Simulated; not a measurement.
# All-electron card of MoAs$_{2}$

```
CELL_PARAMETERS angstrom
3.25455 0.00000 0.00000
-1.62727 2.81852 0.00000
0.00000 0.00000 5.78687
ATOMIC_POSITIONS crystal
Mo 0.00000 0.00000 0.00000
As 0.33333 0.66667 0.30136
As 0.66667 0.33333 0.69864
```

Atom numbers follow the list: Mo1, As2, As3.

The cell was built from the CdI2 type and relaxed in the same program, and has space group P-3m1; it needn't be a known or the stable phase.

Levels of theory: DFT, PBE, all-electron LAPW, scalar-relativistic; DFT, PBE, PAW with the program's default frozen-core files, scalar-relativistic.

For LAPW: a Γ-centred 11×11×6 k mesh, Fermi–Dirac smearing of 0.03 eV, basis error target 1 meV/atom, no spin polarisation. PAW takes a cutoff of 420 eV at this cell. The runs share mesh, smearing and spin set-up. Values come from LAPW unless marked.

```
Band gap                                                                                                               : none: bands cross the Fermi level, a metal
Density of states at the Fermi level (0.2 eV bin)                                                                      : 1.00 states/eV per cell
Löwdin charges (with 0.14 e of the cell spilling out of the atomic basis, so their sizes and signs hang on that basis) : Mo1 0.06, As2 0.04 e
Bader charges (from the PAW run)                                                                                       : Mo1 +0.56, As2 -0.28 e
Volume per atom                                                                                                        : 17.69 Å³
Pressure at this cell                                                                                                  : -0.01 GPa
```

Of two timed runs behind this (inputs of 3 atoms), the shorter took 27 s of wall time and the longer 71 s, on one thread of Arm Neoverse V2. Launch command: `dft run input.yaml --threads 1 --pin off --max-ram 3072MiB --backend cpu --events-out ev --progress --plain --runs-dir out`. The hosts were shared with other jobs. The program was a development build.
